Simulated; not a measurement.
Theory: DFT PBE, scalar-relativistic, plane waves, PAW. Settings: cutoff 420 eV, Γ-centred meshes spaced at most about 0.3 Å⁻¹, and about 0.25 Å⁻¹ or finer for metals (2π included), Gaussian smearing. No spin polarisation.

Temperature and zero-point effects are left out.

Problem. Order these relaxed structures of TaGe3W2 by energy, lowest first, with the energy over the lowest of them.
A.

```
Ta Ge W
1.0
     3.15425    0.00000    0.00000
     0.00000    3.15425    0.00000
     0.00000    0.00000    9.53892
Ta Ge W
1 3 2
Direct
  0.00000 0.00000 0.00000
  0.50000 0.50000 0.18083
  0.50000 0.50000 0.81917
  0.50000 0.50000 0.50000
  0.00000 0.00000 0.33580
  0.00000 0.00000 0.66420
```

B.

```
Ta Ge W
1.0
     3.43572    0.00000    0.00000
     0.00000    3.43572    0.00000
     0.00000    0.00000    8.45434
Ta Ge W
1 3 2
Direct
  0.00000 0.00000 0.00000
  0.00000 0.00000 0.67836
  0.00000 0.00000 0.32164
  0.50000 0.50000 0.50000
  0.50000 0.50000 0.19248
  0.50000 0.50000 0.80752
```

C.

```
Ta Ge W
1.0
     4.86682   -4.61668    0.00000
     4.86682    4.61668    0.00000
     0.00000    0.00000    4.37318
Ta Ge W
2 6 4
Direct
  0.87774 0.12226 0.75000
  0.12226 0.87774 0.25000
  0.27440 0.07146 0.75000
  0.07146 0.27440 0.25000
  0.40320 0.59680 0.25000
  0.59680 0.40320 0.75000
  0.72560 0.92854 0.25000
  0.92854 0.72560 0.75000
  0.21251 0.45539 0.75000
  0.45539 0.21251 0.25000
  0.54461 0.78749 0.75000
  0.78749 0.54461 0.25000
```

Solution. B (0 meV/atom), C (63 meV/atom), A (91 meV/atom). Forms: B P4/mmm; C Cmcm; A P4/mmm. Counting Ge atoms around Ta and W (those within 1.25 times the shortest such distance or 1.15 times the sum of covalent radii, 1.27 where that leaves under three): B has Ta 2, W 5; C has Ta 7, W 7; A has Ta 8, W 8. All come from invented guesses. The lowest form computed isn't among them: it has space group P6_3/mcm (No. 193), 16.3 Å³/atom and lies 56 meV/atom below the best shown. Even the lowest of the cells shown lies +0.17 eV/atom against the elements.

The k mesh leaves some 4 meV/atom of noise in the energy of each metallic cell. Spin–orbit coupling, which can matter for Ta and W, is left out. Cells relaxed within their symmetry can be saddle points. Some types were kept out of the candidates beforehand, so the set may lack a known form.
